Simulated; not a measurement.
# Property card for NaBe2Se2

Level of theory: DFT PBE, scalar-relativistic, plane waves, PAW.

Cutoff 420 eV; k points 12×12×6 on the computed 5-atom cell (Γ-centred); Gaussian smearing, width 0.10 eV; no spin polarisation.

The structure is relaxed at this level of theory with its symmetry kept, and needn't be the ground state of this composition.

```
Na Be Se
1.0
     3.67228    0.00000    0.00000
    -1.83614    3.18028    0.00000
     0.00000    0.00000    8.01116
Na Be Se
1 2 2
Cartesian
  0.0000 2.1202 4.0056
  1.8361 1.0601 1.1727
  1.8361 1.0601 6.8384
  0.0000 0.0000 1.8307
  0.0000 0.0000 6.1805
```

- Space group: P-6m2 (No. 187)
- Volume per atom: 18.71 Å³
- Formation energy from the elements' standard states (uncorrected): -0.525 eV/atom
- Kohn–Sham band gap: none (metal)
- Density of states at the Fermi level: 0.9 states/eV per cell
- Bader charge by site (e): Na (1 in the cell) 0.83, Be (2 in the cell) 1.22, Se (2 in the cell) -1.63

The cell was found from a structure generator's guess, not taken from experiment.

Wall time of the runs with 5 atoms in the input, where recorded: PBE cell relaxation, 2.6 min; PBE single point, 3.2 min. They ran on one thread of Arm Neoverse N1. The times give a sense of scale, and aren't a controlled comparison. The hosts were shared with other jobs. The program was a development build.
